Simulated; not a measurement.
These are results of an electronic-structure code, DFT PBE, scalar-relativistic, plane waves, PAW, and for the lanthanide a 4f-in-core norm-conserving potential, not measurements. Settings: cutoff 690 eV, Γ-centred meshes spaced at most about 0.3 Å⁻¹, and about 0.25 Å⁻¹ or finer for metals (2π included), Gaussian smearing. No spin polarisation in the final relaxations.

These are static total energies at zero pressure.

Two forms of Sm2I were relaxed alike.

A.

Space group R-3m:H (No. 166). a = 3.698 Å, b = 3.698 Å, c = 25.534 Å, α = 90.00°, β = 90.00°, γ = 120.00°
```json
{"atom": "Sm", "site": "6c", "symmetry": "3m", "x": "0.3333", "y": "0.6667", "z": "0.7350"}
{"atom": "I", "site": "3b", "symmetry": "-3m", "x": "0.6667", "y": "0.3333", "z": "0.8333"}
```

B.

Space group R-3m:H (No. 166). a = 3.837 Å, b = 3.837 Å, c = 23.511 Å, α = 90.00°, β = 90.00°, γ = 120.00°
```csv
atom,site,symmetry,x,y,z
Sm,6c,3m,0.3333,0.6667,0.8926
I,3a,-3m,0.0000,0.0000,0.0000
```

Problem. Which form is favoured at zero pressure, and by what margin per atom?

Solution. B is lower, by 248 meV/atom. A has space group R-3m (No. 166), 33.6 Å³/atom and no gap on its mesh; B has the anti-cadmium chloride type, space group R-3m (No. 166), 33.3 Å³/atom and no gap. Counting I atoms around Sm (those within 1.25 times the shortest such distance or 1.15 times the sum of covalent radii, 1.27 where that leaves under three), A and B both have Sm 3. Both come from invented guesses. A third cell relaxed alike, in P-3m1, lies 6 meV/atom below the lower of the two.

These runs have no spin–orbit coupling, which can matter for I. In R-3m at 33.6 Å³/atom, R-3m at 33.3 Å³/atom an odd number of valence electrons (the lanthanide is held trivalent, its 4f shell in the core) allows no gap without spin; another valence of the lanthanide, a larger cell or a magnetic state could open one. A magnetic state wasn't ruled out in cells without spin, among them R-3m at 33.6 Å³/atom, R-3m at 33.3 Å³/atom. Cells relaxed within their symmetry can be saddle points.

The lanthanide is trivalent by construction, without f bands, f moments or other valences.

Run times: 3 of the runs behind this (PBE cell relaxation; inputs of 3 atoms) needed 4.8 to 8.4 min of wall time each, on one thread of Intel Xeon at 2.5 GHz (Skylake/Cascade Lake). Launch command: `dft run input.yaml --threads 1 --pin off --max-ram 2560MiB --backend cpu --events-out ev --progress --plain --runs-dir out`. The hosts were shared with other jobs. The program was a development build.
